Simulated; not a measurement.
BaCaTe2 as one 4-atom ordering (R-3m) on the rocksalt lattice, relaxed with r2SCAN. The symmetry is R-3m (No. 166, trigonal); a = 4.748 Å, c = 23.337 Å in the conventional setting, 37.96 Å³ an atom. Ca is surrounded by 6 Te at 3.25 Å; Ba is surrounded by 6 Te at 3.48 Å; Te is surrounded by 3 Ca at 3.25 Å and 3 Ba at 3.48 Å.

The questions ask for values computed with an electronic-structure code on this geometry. These are computed values for a non-magnetic cell that may be hypothetical; none is a measurement.

Given (6×6×6 mesh): PBE gives an indirect gap of 1.49 eV, from Γ to F; the least direct gap is 2.18 eV at F.

(1) What does PBE+SOC give for the gap (6×6×6 mesh)?

(2) Estimate the gap with r2SCAN on 6×6×6.

(3) Estimate the gap with PBE0 on 4×4×4.

(4) Going by these computed values, what does each step up buy?

Answers

(1) With PBE+SOC the valence top lies at Γ and the conduction bottom at F, 1.24 eV higher; the smallest vertical gap, at F, is 1.99 eV. The gap differs by -0.25 eV from PBE's.

(2) The r2SCAN gap is indirect, 1.85 eV (Γ to F), below the direct gap of 2.56 eV at F. The gap differs by +0.36 eV from PBE's.

(3) The PBE0 gap is indirect, 2.84 eV (Γ to F), below the direct gap of 3.64 eV at F. The gap differs by +1.35 eV from PBE's.

(4) Taking G0W0@PBE (453 empty bands, 120 eV, 4×4×4), 2.58 eV, as the yardstick (a computed one, not at the basis limit), PBE0 comes nearest, +0.26 eV off, at about 19 times r2SCAN's cost; G0W0 itself took about 60 times r2SCAN's cost. The others: HSE06 -0.38, r2SCAN -0.73, PBE -1.09 eV. The yardstick's own error is a tenth of an eV or more. r2SCAN covers 52 % of the step from PBE to HSE06, while HSE06 needs about 21 times r2SCAN's cost (on a coarser mesh). Spin-orbit coupling moves the least or the direct gap by up to 0.25 eV, so it has to be included where a tenth of an eV counts. All these functionals give a gap of the same kind, indirect.

Only the levels marked +SOC include spin-orbit coupling.

Time and hardware: 8 timed runs behind this (inputs of 4 atoms) took 6.8 s to 9 min of wall time each (median 28 s), on 2 threads (processor not recorded). For example: PBE band structure, 6.8 s; r2SCAN single point, 8.9 s; PBE relaxation, 18 s; r2SCAN relaxation, 20 s; PBE0 single point, 2.8 min; HSE06 single point, 3.1 min. This isn't a like-for-like benchmark. The program was a development build.
